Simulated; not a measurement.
The calculation used an electronic-structure code, DFT PBE, scalar-relativistic, plane waves, PAW, and for the lanthanide a 4f-in-core norm-conserving potential. All cells share a 660 eV cutoff and Γ-centred k meshes spaced at most about 0.3 Å⁻¹ (about 0.25 or finer for metals, 2π included). No spin polarisation.

Each guess is relaxed in cell and atoms at zero pressure, on a coarse mesh first where it starts far from rest and then on a converged one. The steps can't lower the symmetry of the start, but it can rise. Energies are static (0 K, no zero-point motion).

Two unrelaxed guesses for Pr4O:

A.

```cif
data_structure
_symmetry_space_group_name_H-M 'Im-3m'
_symmetry_Int_Tables_number 229
_cell_length_a 6.3064
_cell_length_b 6.3064
_cell_length_c 6.3064
_cell_angle_alpha 90.000
_cell_angle_beta 90.000
_cell_angle_gamma 90.000
_cell_volume 250.81
loop_
_atom_site_label
_atom_site_type_symbol
_atom_site_symmetry_multiplicity
_atom_site_Wyckoff_symbol
_atom_site_fract_x
_atom_site_fract_y
_atom_site_fract_z
_atom_site_occupancy
Pr1 Pr 8 c 0.25000 0.25000 0.25000 1
O1 O 2 a 0.00000 0.00000 0.00000 1
```

B.

```cif
data_structure
_symmetry_space_group_name_H-M 'Pm-3m'
_symmetry_Int_Tables_number 221
_cell_length_a 5.0069
_cell_length_b 5.0069
_cell_length_c 5.0069
_cell_angle_alpha 90.000
_cell_angle_beta 90.000
_cell_angle_gamma 90.000
_cell_volume 125.52
loop_
_atom_site_label
_atom_site_type_symbol
_atom_site_symmetry_multiplicity
_atom_site_Wyckoff_symbol
_atom_site_fract_x
_atom_site_fract_y
_atom_site_fract_z
_atom_site_occupancy
Pr1 Pr 3 d 0.50000 0.00000 0.00000 1
Pr2 Pr 1 b 0.50000 0.50000 0.50000 1
O1 O 1 a 0.00000 0.00000 0.00000 1
```

Question: Where do they end, and which end is lower?

Answer: B ends lower, by 0.63 eV/atom. A: Im-3m at 25.1 Å³/atom → Im-3m at 27.0 Å³/atom; B: Pm-3m at 25.1 Å³/atom → Pm-3m at 27.7 Å³/atom. Counting Pr atoms around O (those within 1.25 times the shortest such distance or 1.15 times the sum of covalent radii, 1.27 where that leaves under three), the end of A has O 8 and the end of B has O 6. End of A. Conventional cell: a = 6.463 Å. Pr has 2 O at 2.80 Å and 6 Pr at 3.23 Å; O has 8 Pr at 2.80 Å. End of B. Conventional cell: a = 5.177 Å. Pr on a site of symmetry 4/mmm is surrounded by 2 O at 2.59 Å and 12 Pr at 3.66 Å; Pr on a site of symmetry m-3m is surrounded by 12 Pr at 3.66 Å; O has 6 Pr at 2.59 Å.

Cells without such a test can be saddle points. Shaken at random and relaxed again, the end of B came back.

The lanthanide is trivalent by construction, without f bands, f moments or other valences.
